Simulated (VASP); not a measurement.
## GaP in VASP 6.6.1, single-point calculation

INCAR

```
NBANDS = 16
ISPIN = 2
ENCUT = 520
PREC = Accurate
ISMEAR = 0
LASPH = .TRUE.
MAGMOM = 3 3
LREAL = .FALSE.
ISIF = 2
EDIFF = 1E-7
SIGMA = 0.5
IBRION = -1
GGA = PE
LWAVE = .FALSE.
NSW = 0
NELM = 80
LCHARG = .FALSE.
```

KPOINTS

```
KPOINTS created by Atomic Simulation Environment
0
Gamma
6 6 6
0 0 0
```

POSCAR

```
Ga P
 1.0000000000000000
     3.2826000000000000    0.0001000000000000   -0.0117000000000000
     0.0001000000000000    3.2650000000000001    0.1052000000000000
    -0.0117000000000000    0.1052000000000000    3.1707000000000001
 Ga  P
   1   1
Cartesian
  2.9870961400000002  3.1461310800000004  0.3133796300000000
  1.7341874800000001  1.5124507100000000  1.4792224100000000
```

The recommended PBE PAW datasets give the neutral cell 18 valence electrons.

Command

```
mpirun -np 1 vasp_std
```

OSZICAR

```
N       E                     dE             d eps       ncg     rms          rms(c)
DAV:   1     0.831443275804E+02    0.83144E+02   -0.80759E+03  7248   0.173E+03
DAV:   2     0.904042946548E+00   -0.82240E+02   -0.78410E+02  8360   0.316E+02
DAV:   3    -0.447771993550E+01   -0.53818E+01   -0.53310E+01  8904   0.615E+01
DAV:   4    -0.455214053419E+01   -0.74421E-01   -0.74398E-01  8888   0.762E+00
DAV:   5    -0.455356645510E+01   -0.14259E-02   -0.14259E-02  9264   0.978E-01    0.198E+01
DAV:   6    -0.736649585717E+01   -0.28129E+01   -0.10301E+00  9592   0.142E+01    0.782E+00
DAV:   7    -0.757865254442E+01   -0.21216E+00   -0.18400E-01  9344   0.708E+00    0.174E+00
DAV:   8    -0.757760065078E+01    0.10519E-02   -0.24831E-02 10008   0.123E+00    0.794E-01
DAV:   9    -0.757712777017E+01    0.47288E-03   -0.49597E-03 10128   0.572E-01    0.333E-01
DAV:  10    -0.757700498652E+01    0.12278E-03   -0.90684E-04  9360   0.293E-01    0.686E-02
DAV:  11    -0.757699958805E+01    0.53985E-05   -0.16189E-04  8928   0.114E-01    0.319E-02
DAV:  12    -0.757700316439E+01   -0.35763E-05   -0.20301E-05  8672   0.373E-02    0.164E-02
DAV:  13    -0.757700398194E+01   -0.81755E-06   -0.22331E-06  9288   0.111E-02    0.508E-03
DAV:  14    -0.757700447370E+01   -0.49176E-06   -0.94291E-07  8192   0.791E-03    0.233E-03
DAV:  15    -0.757700460015E+01   -0.12645E-06   -0.67652E-08  6080   0.252E-03    0.694E-04
DAV:  16    -0.757700459425E+01    0.59026E-08   -0.14843E-08  4240   0.101E-03
   1 F= -.75770046E+01 E0= -.75167621E+01  d E =-.120485E+00  mag=     0.0000
```

It converged. Results: pressure 5.5 GPa; largest force 0.87 eV/Å; magnetic moment of the cell 0.00 μB.

On sound settings PBE gives a gap of -3.21 eV on its mesh and a pressure of 5.3 GPa for the intended cell.

The run took about 29 s on one core of a shared host (Intel Xeon 6975P-C) and held 0.21 GiB at most.
